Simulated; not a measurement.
Computed with DFT PBE, scalar-relativistic, plane waves, PAW. Several structures of In2GaAs3 were relaxed, and the powder pattern of one of them was computed from 10° to 70° in 2θ (λ = 1.5406 Å; lines under 1 % are left out).

Cu Kα1 powder pattern (kinematic, no thermal factors).
2θ (°) (relative intensity): 16.19 (2), 21.96 (2), 25.52 (99), 25.54 (100), 27.86 (2), 29.15 (3), 29.50 (2), 29.60 (3), 32.71 (1), 37.08 (2), 38.15 (3), 42.28 (98), 42.33 (24), 42.37 (25), 45.48 (1), 49.97 (15), 49.98 (15), 50.09 (30), 50.12 (30), 61.21 (8), 61.44 (16), 63.24 (1), 63.90 (1), 67.52 (11), 67.54 (12), 67.60 (6), 67.67 (6)

**Question.** Which structure gives it?
A.

```
In Ga As
1.0
    -2.13148    6.40063    3.02584
     2.13148   -6.40063    3.02584
     2.13148    6.40063   -3.02584
In Ga As
2 1 3
Direct
  0.66406 0.00006 0.66400
  0.33606 0.00006 0.33600
  0.99838 0.99838 0.00000
  0.60349 0.76297 0.84051
  0.92246 0.76297 0.15949
  0.22555 0.72555 0.50000
```

B.

```
In Ga As
1.0
     4.88719    0.00000    0.00000
    -2.44359    4.23243    0.00000
     0.00000    0.00000    8.76398
In Ga As
2 1 3
Direct
  0.00000 0.00000 0.31261
  0.00000 0.00000 0.68739
  0.00000 0.00000 0.00000
  0.66667 0.33333 0.64253
  0.66667 0.33333 0.35747
  0.33333 0.66667 0.50000
```

C.

```
In Ga As
1.0
     4.26127    0.00000    0.00000
    -2.13063    3.69036    0.00000
     0.00000    0.00000   21.09332
In Ga As
4 2 6
Direct
  0.33333 0.66667 0.33080
  0.33333 0.66667 0.00303
  0.66667 0.33333 0.50303
  0.66667 0.33333 0.83080
  0.33333 0.66667 0.66685
  0.66667 0.33333 0.16685
  0.33333 0.66667 0.13045
  0.33333 0.66667 0.45747
  0.33333 0.66667 0.78540
  0.66667 0.33333 0.28540
  0.66667 0.33333 0.63045
  0.66667 0.33333 0.95747
```

**Answer.** A. Its strongest line, at 2θ = 25.54°, has d = λ/(2 sin θ) = 3.485 Å and is the (1 0 1) reflection of the conventional Imm2 cell with a = 4.263 Å, b = 12.801 Å, c = 6.052 Å. The others have their strongest lines at 36.8° (B); 24.1° (C).

The cells needn't be stable.
